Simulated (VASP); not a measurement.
The system is ZnCd2SeS2.

```
Zn Cd Se S
1.0
    -2.15358    2.15358    6.43013
     2.15358   -2.15358    6.43013
     2.15358    2.15358   -6.43013
Zn Cd Se S
1 2 1 2
Direct
  0.00000 0.00000 0.00000
  0.25000 0.75000 0.50000
  0.75000 0.25000 0.50000
  0.50000 0.50000 0.00000
  0.64413 0.64413 0.00000
  0.35587 0.35587 0.00000
```

The cell was built by a generator and needn't be a form met in nature.

- Program: VASP 6.6.1
- Task: relaxation of cell and atoms
- Functional: PBE
- Potentials or basis: VASP PAW PBE potentials, release 64 (Zn, Cd, Se, S)
- Cutoff: 520 eV
- k mesh: 5 × 5 × 5
- Occupations: gaussian, width 0.15 eV
- Spin: no spin polarisation

At the start: pressure 35.9 GPa; volume 19.88 Å³/atom.

Problem. Where does the relaxation end?

Solution. Over 20 steps the energy falls by 1247.9 meV/atom and the volume is 28.30 Å³/atom (+42.3 %); space group I4/mmm (No. 139, to 0.05 Å).

Step by step:
| step | energy change (eV) | largest force (eV/Å) | pressure (GPa) | volume (Å³) |
| --- | --- | --- | --- | --- |
| 1 | 0.0000 | 12.4487 | 35.86 | 119.29 |
| 2 | -6.6698 | 0.6210 | -1.46 | 206.02 |
| 3 | -6.6832 | 0.6424 | -1.36 | 204.47 |
| 4 | -6.6976 | 0.6349 | -1.23 | 202.57 |
| 5 | -6.7210 | 0.6341 | -1.01 | 198.54 |
| 6 | -6.5186 | 1.2715 | 4.04 | 156.78 |
| 7 | -6.6673 | 0.8523 | -0.11 | 194.29 |
| 8 | -6.6599 | 0.8393 | -0.23 | 196.69 |
| 9 | -6.8339 | 0.8768 | -0.30 | 195.58 |
| 10 | -7.2231 | 0.6160 | -1.27 | 191.27 |
| 11 | -5.8644 | 1.0906 | -8.22 | 178.67 |
| 12 | -7.2679 | 0.3562 | -2.07 | 190.49 |
| 13 | -7.3738 | 0.6641 | 0.16 | 178.44 |
| 14 | -7.3779 | 0.7629 | 0.72 | 175.55 |
| 15 | -7.4425 | 0.3770 | 0.34 | 172.10 |
| 16 | -7.4650 | 0.0490 | 0.03 | 168.89 |
| 17 | -7.4826 | 0.0882 | 0.10 | 168.97 |
| 18 | -7.4869 | 0.1122 | 0.24 | 169.01 |
| 19 | -7.4870 | 0.1231 | 0.12 | 169.01 |
| 20 | -7.4875 | 0.0063 | -0.25 | 169.80 |

Final structure:
```cif
data_structure
_symmetry_space_group_name_H-M 'P 1'
_symmetry_Int_Tables_number 1
_cell_length_a 10.2420
_cell_length_b 10.2420
_cell_length_c 10.2420
_cell_angle_alpha 156.564
_cell_angle_beta 156.564
_cell_angle_gamma 33.384
_cell_volume 169.80
loop_
_atom_site_label
_atom_site_type_symbol
_atom_site_fract_x
_atom_site_fract_y
_atom_site_fract_z
_atom_site_occupancy
Zn1 Zn 0.00000 0.00000 0.00000 1
Cd1 Cd 0.25000 0.75000 0.50000 1
Cd2 Cd 0.75000 0.25000 0.50000 1
Se1 Se 0.50000 0.50000 0.00000 1
S1 S 0.66970 0.66970 0.00000 1
S2 S 0.33030 0.33030 0.00000 1
```

Caveat: the k mesh is coarse (spacing up to 0.41 Å⁻¹), so the values aren't converged; the volume moved by over 15 % at a fixed basis, so the end points are rough.

The PBE cell relaxation behind this (6 atoms in its input) needed 8.1 min of wall time on one MPI rank of Intel Xeon Platinum 8488C (Sapphire Rapids). Command: `mpirun -np 1 vasp_std > vasp.out`. The host was shared with other jobs, which can slow a run.
